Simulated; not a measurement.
Theory: DFT PBE, scalar-relativistic, plane waves, PAW. Settings: cutoff 420 eV, Γ-centred meshes spaced at most about 0.3 Å⁻¹, and about 0.25 Å⁻¹ or finer for metals (2π included), Gaussian smearing. Spin is collinear in cells that carry moments; the others ran without spin or lost their moments.

Each guess is relaxed in cell and atoms at zero pressure, on a coarse mesh first where it starts far from rest and then on a converged one. The steps can't lower the symmetry of the start, but it can rise. Energies are static (0 K, no zero-point motion).

Two unrelaxed guesses for MgPdC₄N₄:

Guess 1.

Space group P-43m (No. 215). a = 5.981 Å, b = 5.981 Å, c = 5.981 Å, α = 90.00°, β = 90.00°, γ = 90.00°
```tsv
atom	site	symmetry	x	y	z
Mg	1a	-43m	0.0000	0.0000	0.0000
Pd	1b	-43m	0.5000	0.5000	0.5000
C	4e	.3m	0.1911	0.1911	0.1911
N	4e	.3m	0.3040	0.3040	0.3040
```

Guess 2.

Space group Cmmm (No. 65). a = 7.326 Å, b = 8.243 Å, c = 7.326 Å, α = 90.00°, β = 90.00°, γ = 90.00°
| atom | site | symmetry | x | y | z |
| --- | --- | --- | --- | --- | --- |
| Mg | 2a | mmm | 0.0000 | 0.0000 | 0.0000 |
| Pd | 2c | mmm | 0.5000 | 0.0000 | 0.5000 |
| C | 8o | .m. | 0.8089 | 0.0000 | 0.8089 |
| N | 8o | .m. | 0.6959 | 0.0000 | 0.6959 |

Problem. Do they relax into the same structure? If not, which is lower?

Solution. No. Guess 2 ends lower, by 215 meV/atom. Guess 1: P-43m at 21.4 Å³/atom → P-43m at 24.8 Å³/atom; Guess 2: Cmmm at 22.1 Å³/atom → Cmmm at 23.3 Å³/atom. The shortest distance is 1.17 Å (C–N) in the end of guess 1 and 1.17 Å (C–N) in the end of guess 2. End of guess 1. Conventional cell: a = 6.279 Å. Mg is surrounded by 4 C at 2.18 Å; Pd has 4 N at 2.09 Å; C has 1 N at 1.17 Å and 1 Mg at 2.18 Å; N has 1 C at 1.17 Å and 1 Pd at 2.09 Å. End of guess 2. Conventional cell: a = 7.578 Å, b = 8.175 Å, c = 7.522 Å. Mg has 4 C at 2.21 Å; Pd is surrounded by 4 N at 1.96 Å; around C lie 1 N at 1.17 Å and 1 Mg at 2.21 Å; N is surrounded by 1 C at 1.17 Å and 1 Pd at 1.96 Å.

Ends held by symmetry can be saddle points. Neither end is the lowest form computed: that has space group P-43m (No. 215) and lies 9 meV/atom below the better end. Even the lowest of the cells shown lies +0.34 eV/atom against the elements. No dispersion correction is applied, so the spacing and binding between layers, chains or molecules are poorly described (Cmmm), and this can change margins and order among such cells. Another magnetic order may lie lower. Some candidate types were left out of the draw beforehand, so a known form may be missing.
